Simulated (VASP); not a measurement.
# InP in VASP: one cell, several levels of theory

Aim: gap, levels, forces and stress of InP built on the zincblende prototype, under +0.4 % shear in the xy plane at fixed geometry. Runs: PBE, r2SCAN. The results are then set beside those of the unnamed code for the same cell.

Program: VASP 6.6.1. PAW datasets, plane waves. The values are computed, spin-unpolarised, and not measurements.

### Step 1. Starting point

The cell comes from an earlier relaxation with r2SCAN in another program, then strained, with the atoms relaxed again.

The symmetry is Imm2 (No. 44, orthorhombic); a = 4.169 Å, b = 4.185 Å, c = 5.908 Å in the conventional setting, 25.77 Å³ an atom. In has 4 P at 2.56 Å; P has 4 In at 2.56 Å.

Coordinates:

```cif
data_structure
_symmetry_space_group_name_H-M 'P 1'
_symmetry_Int_Tables_number 1
_cell_length_a 4.1773
_cell_length_b 4.1773
_cell_length_c 4.1852
_cell_angle_alpha 59.937
_cell_angle_beta 59.937
_cell_angle_gamma 59.874
_cell_volume 51.54
loop_
_atom_site_label
_atom_site_type_symbol
_atom_site_fract_x
_atom_site_fract_y
_atom_site_fract_z
_atom_site_occupancy
In1 In 0.00034 0.00034 0.99966 1
P1 P 0.24966 0.24966 0.25034 1
```

### Step 2. PBE at this geometry

The input, INCAR:

```
ENCUT = 520.000000
SIGMA = 0.020000
EDIFF = 1.00e-07
GGA = PE
PREC = Accurate
IBRION = -1
ISIF = 2
ISMEAR = -1
NBANDS = 16
NELM = 120
NSW = 0
LASPH = .TRUE.
LCHARG = .FALSE.
LWAVE = .FALSE.
LREAL = .FALSE.
```

The input, KPOINTS:

```
KPOINTS created by Atomic Simulation Environment
0
Gamma
8 8 8
0 0 0
```

The input, KPOINTS_OPT:

```
special points
6
Reciprocal
0.0000000000 0.0000000000 0.0000000000 1
-0.5000000000 -0.5000000000 0.0000000000 1
-0.3750000000 -0.3750000000 0.2500000000 1
-0.3750000000 0.0000000000 0.3750000000 1
0.0000000000 0.0000000000 0.5000000000 1
-0.5000000000 -0.2500000000 0.2500000000 1
```

The input, POSCAR:

```
In P
 1.0000000000000000
     0.0056121965250001    2.9537876370250000    2.9537876370250475
     2.9537876370250000    0.0056121965250001    2.9537876370250475
     2.9593998336000000    2.9593998336000000    0.0000000000500952
 In  P
   1   1
Cartesian
 -0.0000000000000171 -0.0000000000000171  0.0020149493385045
  1.4796999167875169  1.4796999167875169  1.4748788691865429
```

Potentials: the recommended PBE PAW datasets, 18 valence electrons in the neutral cell.

Started as:

```console
mpirun -np 1 vasp_std
```

Standard output, without the iteration lines:

```text
POSCAR found type information on POSCAR InP
 POSCAR found :  2 types and       2 ions
 LDA part: xc-table for (Slater+PW92), standard interpolation
 POSCAR, INCAR and KPOINTS ok, starting setup
 FFT: planning ... GRIDC
 FFT: planning ... GRID_SOFT
 FFT: planning ... GRID
 WAVECAR not read
 entering main loop
 Start KPOINTS_OPT (optional k-point list driver)
k-point batch [1-6\6]
```

OSZICAR:

```text
N       E                     dE             d eps       ncg     rms          rms(c)
DAV:   1     0.112759793980E+03    0.11276E+03   -0.84310E+03  3056   0.124E+03
DAV:   2    -0.113613308531E+01   -0.11390E+03   -0.10903E+03  3368   0.303E+02
DAV:   3    -0.860291843132E+01   -0.74668E+01   -0.74295E+01  4064   0.754E+01
DAV:   4    -0.880182681923E+01   -0.19891E+00   -0.19885E+00  3848   0.132E+01
DAV:   5    -0.881155464556E+01   -0.97278E-02   -0.97276E-02  4632   0.250E+00    0.548E+00
DAV:   6    -0.842482687880E+01    0.38673E+00   -0.62070E-01  4872   0.126E+01    0.329E+00
DAV:   7    -0.839793917683E+01    0.26888E-01   -0.15455E-01  4368   0.304E+00    0.123E+00
DAV:   8    -0.839843656828E+01   -0.49739E-03   -0.14824E-02  3824   0.143E+00    0.301E-01
DAV:   9    -0.839907102293E+01   -0.63445E-03   -0.12884E-03  3928   0.389E-01    0.150E-01
DAV:  10    -0.839921963295E+01   -0.14861E-03   -0.23095E-04  4552   0.189E-01    0.979E-02
DAV:  11    -0.839929703986E+01   -0.77407E-04   -0.11723E-04  3672   0.908E-02    0.416E-02
DAV:  12    -0.839929651633E+01    0.52353E-06   -0.74706E-06  3592   0.274E-02    0.114E-02
DAV:  13    -0.839929692813E+01   -0.41179E-06   -0.14669E-06  3936   0.593E-03    0.915E-03
DAV:  14    -0.839929711150E+01   -0.18337E-06   -0.21415E-07  4008   0.454E-03    0.173E-03
DAV:  15    -0.839929713519E+01   -0.23696E-07   -0.10735E-08  2720   0.811E-04
   1 F= -.83992971E+01 E0= -.83992971E+01  d E =-.212858E-08
       N       E                     dE             ncg
DAV:   1     0.261506278461E+04   -0.28400E+04      192
DAV:   2     0.193610183780E+04   -0.67896E+03      216
DAV:   3     0.189168876549E+04   -0.44413E+02      224
DAV:   4     0.189044146744E+04   -0.12473E+01      296
DAV:   5     0.189038831404E+04   -0.53153E-01      240
DAV:   6     0.189038639472E+04   -0.19193E-02      296
DAV:   7     0.189038635562E+04   -0.39105E-04      264
DAV:   8     0.189038635480E+04   -0.82349E-06      296
DAV:   9     0.189038635478E+04   -0.13747E-07      184
```

The lines after F= are the extra pass for the points of KPOINTS_OPT, at fixed density; their E is not a total energy.

Parts of OUTCAR:

```text
k-points           NKPTS =     95   k-points in BZ     NKDIM =     95   number of bands    NBANDS=     16

   NELECT =      18.0000    total number of electrons

   dimension x,y,z NGX =    32 NGY =   32 NGZ =   32
   dimension x,y,z NGXF=    64 NGYF=   64 NGZF=   64

  energy-cutoff  :      520.00
  volume of cell :       51.54
      direct lattice vectors                 reciprocal lattice vectors
     0.005612197  2.953787637  2.953787637    -0.169596420  0.169596420  0.169274187
     2.953787637  0.005612197  2.953787637     0.169596420 -0.169596420  0.169274187
     2.959399834  2.959399834  0.000000000     0.168953176  0.168953176 -0.169274187

 k-points in reciprocal lattice and weights: KPOINTS created by Atomic Simulation Env
   0.00000000  0.00000000  0.00000000       0.002
   0.12500000  0.00000000 -0.00000000       0.008
   0.25000000  0.00000000 -0.00000000       0.008
   0.37500000  0.00000000 -0.00000000       0.008
   0.50000000  0.00000000 -0.00000000       0.004
   0.12500000  0.12500000 -0.00000000       0.004
   0.25000000  0.12500000 -0.00000000       0.008
   0.37500000  0.12500000  0.00000000       0.008
[... 87 more k-points ...]

 E-fermi :   5.2363

 k-point     1 :       0.0000    0.0000    0.0000
  band No.  band energies     occupation
      1      -9.2082      2.00000
      2      -9.2081      2.00000
      3      -9.2080      2.00000
      4      -9.0676      2.00000
      5      -9.0676      2.00000
      6      -6.4242      2.00000
      7       4.9206      2.00000
      8       4.9329      2.00000
      9       4.9455      2.00000
     10       5.5151      0.00000
     11       9.0052      0.00000
     12       9.0249      0.00000
     13       9.0443      0.00000
     14      13.4047      0.00000
     15      14.3440      0.00000
     16      14.3443      0.00000

 k-point     2 :       0.1250    0.0000   -0.0000
  band No.  band energies     occupation
      1      -9.2253      2.00000
      2      -9.2012      2.00000
      3      -9.2011      2.00000
      4      -9.0676      2.00000
      5      -9.0675      2.00000
      6      -6.2520      2.00000
      7       3.3997      2.00000
      8       4.7416      2.00000
      9       4.7577      2.00000
     10       6.4876      0.00000
     11       9.1675      0.00000
     12       9.2764      0.00000
     13       9.3000      0.00000
     14      13.7118      0.00000
     15      13.7221      0.00000
     16      14.1818      0.00000

 k-point     3 :       0.2500    0.0000   -0.0000
  band No.  band energies     occupation
      1      -9.2649      2.00000
      2      -9.1864      2.00000
      3      -9.1864      2.00000
      4      -9.0652      2.00000
      5      -9.0650      2.00000
      6      -5.7712      2.00000
      7       1.5479      2.00000
      8       4.3833      2.00000
      9       4.3981      2.00000
     10       6.6480      0.00000
     11       9.6972      0.00000
     12       9.7109      0.00000
     13      10.1949      0.00000
     14      13.4821      0.00000
     15      13.5087      0.00000
     16      14.0159      0.00000

 k-point     4 :       0.3750    0.0000   -0.0000
  band No.  band energies     occupation
      1      -9.3023      2.00000
      2      -9.1754      2.00000
      3      -9.1753      2.00000
      4      -9.0591      2.00000
      5      -9.0586      2.00000
      6      -5.1316      2.00000
      7       0.0062      2.00000
      8       4.0905      2.00000
      9       4.1041      2.00000
     10       6.4497      0.00000
     11       9.7728      0.00000
     12       9.7790      0.00000
     13      11.5256      0.00000
     14      13.8016      0.00000
     15      14.3872      0.00000
     16      14.4276      0.00000

 k-point     5 :       0.5000    0.0000   -0.0000
  band No.  band energies     occupation
      1      -9.3172      2.00000
      2      -9.1720      2.00000
      3      -9.1719      2.00000
      4      -9.0552      2.00000
      5      -9.0547      2.00000
      6      -4.7710      2.00000
      7      -0.6666      2.00000
      8       3.9823      2.00000
      9       3.9954      2.00000
     10       6.3594      0.00000
     11       9.7294      0.00000
     12       9.7340      0.00000
     13      11.9843      0.00000
     14      14.3082      0.00000
     15      15.4994      0.00000
     16      15.5450      0.00000

 k-point     6 :       0.1250    0.1250   -0.0000
  band No.  band energies     occupation
      1      -9.2379      2.00000
      2      -9.1947      2.00000
      3      -9.1944      2.00000
      4      -9.0731      2.00000
      5      -9.0629      2.00000
      6      -6.1958      2.00000
      7       3.3700      2.00000
      8       4.4235      2.00000
      9       4.4533      2.00000
     10       7.0135      0.00000
     11       8.3969      0.00000
     12       9.7180      0.00000
     13       9.7486      0.00000
     14      12.7353      0.00000
     15      14.4867      0.00000
     16      14.5789      0.00000

 k-point     7 :       0.2500    0.1250   -0.0000
  band No.  band energies     occupation
      1      -9.2700      2.00000
      2      -9.1821      2.00000
      3      -9.1788      2.00000
      4      -9.0768      2.00000
      5      -9.0582      2.00000
      6      -5.8180      2.00000
      7       1.9919      2.00000
      8       4.0170      2.00000
      9       4.0510      2.00000
     10       7.4522      0.00000
     11       8.5108      0.00000
     12      10.2733      0.00000
     13      10.3129      0.00000
     14      12.4531      0.00000
     15      14.3627      0.00000
     16      15.2586      0.00000

 k-point     8 :       0.3750    0.1250    0.0000
  band No.  band energies     occupation
      1      -9.3025      2.00000
      2      -9.1725      2.00000
      3      -9.1661      2.00000
      4      -9.0735      2.00000
      5      -9.0535      2.00000
      6      -5.2171      2.00000
      7       0.4603      2.00000
      8       3.5609      2.00000
      9       3.7564      2.00000
     10       7.3085      0.00000
     11       9.2110      0.00000
     12      10.4526      0.00000
     13      10.7291      0.00000
     14      13.4934      0.00000
     15      14.8817      0.00000
     16      14.9440      0.00000

[... the tables of k-points 9 to 95 left out ...]

  Total        0.5157420      0.5157420      0.5156491     -0.0503635     -0.0000000     -0.0000000
  in kB       16.0315986     16.0315986     16.0287101     -1.5655263     -0.0000000     -0.0000000
  external PRESSURE =      16.0306357 kB  Pullay stress =       0.0000000 kB

 POSITION                                       TOTAL-FORCE (eV/Angst)
 -----------------------------------------------------------------------------------
      2.95940      2.95940      0.00201         0.000000      0.000000     -0.001684
      1.47970      1.47970      1.47488        -0.000000     -0.000000      0.001684
 -----------------------------------------------------------------------------------
    total drift:                               -0.000000     -0.000000     -0.000076

  FREE ENERGIE OF THE ION-ELECTRON SYSTEM (eV)
  ---------------------------------------------------
  free  energy   TOTEN  =        -8.3992971352 eV

  energy  without entropy=       -8.3992971331  energy(sigma->0) =       -8.39929713
```

Hardware: 1 MPI rank of Intel Xeon 6975P-C, shared host.

The levels at the points of KPOINTS_OPT are read from vasprun.xml.

Band energies at the special points (eV, zero at the top of v, the last band that the electrons fill by count):

```
point    v−1      v     c   c+1
    Γ  -0.01   0.00  0.57  4.06
    X  -2.27  -2.23  1.79  2.26
    U  -3.21  -1.87  2.39  4.30
    K  -3.20  -1.88  2.36  4.33
    L  -0.95  -0.94  1.45  4.80
    W  -2.87  -2.82  4.26  4.29
```

The PBE gap is 0.57 eV, direct at Γ. Pressure: 1.60 GPa; the forces vanish within 0.01 eV/Å.

[end of part 1 of 2]

Wall times with 2 atoms in the input: PBE single point, 26 s; r2SCAN single point, 1.7 min. They ran on one MPI rank of Intel Xeon 6975P-C. The times give a sense of scale, and aren't a controlled comparison. The machines were shared with other jobs, which can slow a run.
